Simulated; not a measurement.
**W (square sheet): how the settings move a single-point run**

How sensitive is a single-point run of W (square sheet) to its settings? A reference run comes first, then one run with altered input.

Method: reference: DFT, PBE, all-electron LAPW, scalar-relativistic.

**1. Starting point**

Symmetry: P4/mmm, No. 123, tetragonal system. The conventional cell has a = 2.500 Å, b = 2.500 Å, c = 16.000 Å, α = 90.00°, β = 90.00°, γ = 90.00°. W (site symmetry 4/mmm) is surrounded by 4 W at 2.50 Å.

Coordinates:

```xyz
1
Lattice="2.4996 0.0000 0.0000 0.0000 2.4996 0.0000 0.0000 0.0000 16.0000" Properties=species:S:1:pos:R:3 pbc="T T T"
W     0.0000    0.0000    8.0000
```

**2. The reference run**

Input file input.yaml:

```yaml
crystal:
  lattice:
    - [2.4995679929, 0.0, 0.0]
    - [0.0, 2.4995679929, 0.0]
    - [0.0, 0.0, 16.0]
  atoms:
    - { symbol: W, position: [0.0, 0.0, 0.5] }
kpoints:
  mp_grid: { grid: [14, 14, 1] }
  band_path:
    path:
      - [0.0, 0.0, 0.0]
      - [0.0, 0.5, 0.0]
      - [0.5, 0.5, 0.0]
      - [0.0, 0.0, 0.0]
      - [0.0, 0.0, 0.5]
      - [0.0, 0.5, 0.5]
      - [0.5, 0.5, 0.5]
      - [0.0, 0.0, 0.5]
      - [0.0, 0.5, 0.0]
    npoints: 14
scf:
  occupations: { method: fermi_dirac, width: 0.02 }
hamiltonian:
  xc: pbe
  pseudopotentials: { kind: all_electron, lapw: { basis_error: 0.001 } }
output:
  forces: true
  stress: true
  eigenvalues: true
  populations: true
  dos: { projected: true, de: 0.2, e_range: [-14, 8] }
efield:
  axis: 3
  amplitude: 0
  dipole_correction: true
```

Started as:

```
$ dft run input.yaml --threads 2 --pin off --max-ram 4096MiB --backend cpu --events-out ev --progress --plain --runs-dir out
```

**3. Variant: mp_grid.shift [0.5, 0.5, 0.0], hubbard.sites [{species: W, l: d, u_eff: 5.0}], hubbard.double_counting amf**

input.yaml, as its differences from that of step 2:

```diff
@@ -8,3 +8,3 @@
 kpoints:
-  mp_grid: { grid: [14, 14, 1] }
+  mp_grid: { grid: [14, 14, 1], shift: [0.5, 0.5, 0.0] }
   band_path:
@@ -26,2 +26,3 @@
   pseudopotentials: { kind: all_electron, lapw: { basis_error: 0.001 } }
+  hubbard: { sites: [{ species: W, l: d, u_eff: 5.0 }], double_counting: amf }
 output:
@@ -31,3 +32,2 @@
   populations: true
-  dos: { projected: true, de: 0.2, e_range: [-14, 8] }
 efield:
```

Before running it: what results should come out? Wanted: for each run, ending; energy change; gap; force.

The runs gave:

```csv
run,ending,energy change,gap (eV),force (eV/Å),cycles,time
reference,converged,0,0.00,0.00,8,35 s
"1: mp_grid.shift [0.5, 0.5, 0.0], hubbard.sites [{species: W, l: d, u_eff: 5.0}], hubbard.double_counting amf",converged,-400.6 meV/atom (U changed: no physical gain or loss),0.00,0.00,13,42 s
```

Times don't compare one to one where runs were asked for different outputs or read a saved state (see the inputs); cycles may leave out searches for a lower state.

Residual by cycle in the longest SCF loop of each run; runs are numbered as in the table. The quantity is the density residual dr2, in eV.

```csv
cycle,reference,run 1
1,1.48,1.21
2,0.5,0.415
3,0.0623,0.0163
4,0.00428,0.00185
5,4.0e-4,0.00175
6,7.0e-5,0.00161
8,2.3e-8,2.2e-4
9,-,2.9e-4
10,-,5.7e-6
11,-,2.2e-6
12,-,9.7e-8
13,-,5.1e-10
```

What this shows: Changing the k-point mesh and Hubbard U moves the energy by -400.6 meV/atom. The U term adds an energy of its own, so the shift says nothing about which run is better. A changed U is a change of model: its shifts are not errors of convergence.

Of two timed runs behind this, the shorter needed 35 s of wall time and the longer 42 s, on 2 threads of Arm Neoverse V1. The hosts were shared with other jobs. The program was a development build.
